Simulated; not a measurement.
The numbers come from plane-wave PAW DFT: PBE, no spin polarisation, 420 eV, 7×7×7 Γ-centred k points, fermi-dirac occupations (width 0.0985 eV). Nothing was relaxed.

Computed maps in the lattice plane spanned by b (left to right, 6.29 Å, 19 points from zero) and c (bottom to top, 6.29 Å, 19 points from zero), 109° apart, at height 0.000 along a. The fields are smooth PAW ones with compensation charges, not the true ones near nuclei.

Valence density. Digits on a logarithmic scale: 0 up to 0.03 e/Å³, each further digit a factor of 1.6, 9 from 1.3 e/Å³ up:
```
9975311257888876799
9864311357888766689
7664321246776544567
7765421234554333466
8886531123332223467
7887531112222123578
0787521024654224688
6886410259995235788
8764211499996235788
7542101699994234677
4321002599952123455
2110011456420112232
1111111121101111111
2223221100112332211
4444321001245554333
6665431012467765445
9986421124688886667
9996421135787887689
9996421247860787799
```

ELF. Ten even steps from '0' (0.00) to '9' (0.92):
```
2464200168733677652
6664100279999865665
7764310279999743466
7777620158997411357
7789840035431001467
2499950000000004786
0299850001330017993
0699720046663039993
6887300264363049997
8763000463461058998
5310000366640035776
0000000034200001221
0000000000000000000
0111000000025542100
3333100000378986312
5554310003799997444
5565310016899987666
2255310037862477764
5255300058600277762
```

Q: The cell is Na3AsS4. Which atoms lie within 0.2 Å of this plane, and where (fractions of b and c)?

A: As at (0.00, 0.00), S at (0.00, 0.62), S at (0.62, 0.00), Na at (0.50, 0.50). The whole cell:
```yaml
crystal:
  lattice:
    - [-3.62878, 3.62878, 3.62878]
    - [3.62878, -3.62878, 3.62878]
    - [3.62878, 3.62878, -3.62878]
  atoms:
    - { symbol: As, position: [0.00000, 0.00000, 0.00000] }
    - { symbol: S, position: [0.38040, 0.38040, 0.38040] }
    - { symbol: S, position: [0.61960, 0.00000, 0.00000] }
    - { symbol: S, position: [0.00000, 0.00000, 0.61960] }
    - { symbol: S, position: [0.00000, 0.61960, 0.00000] }
    - { symbol: Na, position: [0.00000, 0.50000, 0.50000] }
    - { symbol: Na, position: [0.50000, 0.00000, 0.50000] }
    - { symbol: Na, position: [0.50000, 0.50000, 0.00000] }
```

Origin: a known structure type with other elements, at an estimated volume, so it need not be a known compound. Caveats: atoms or cell far from equilibrium.

Timing: the run behind this (8 atoms in its input) needed 91 s of wall time on one thread (processor not recorded). The program was a development build.
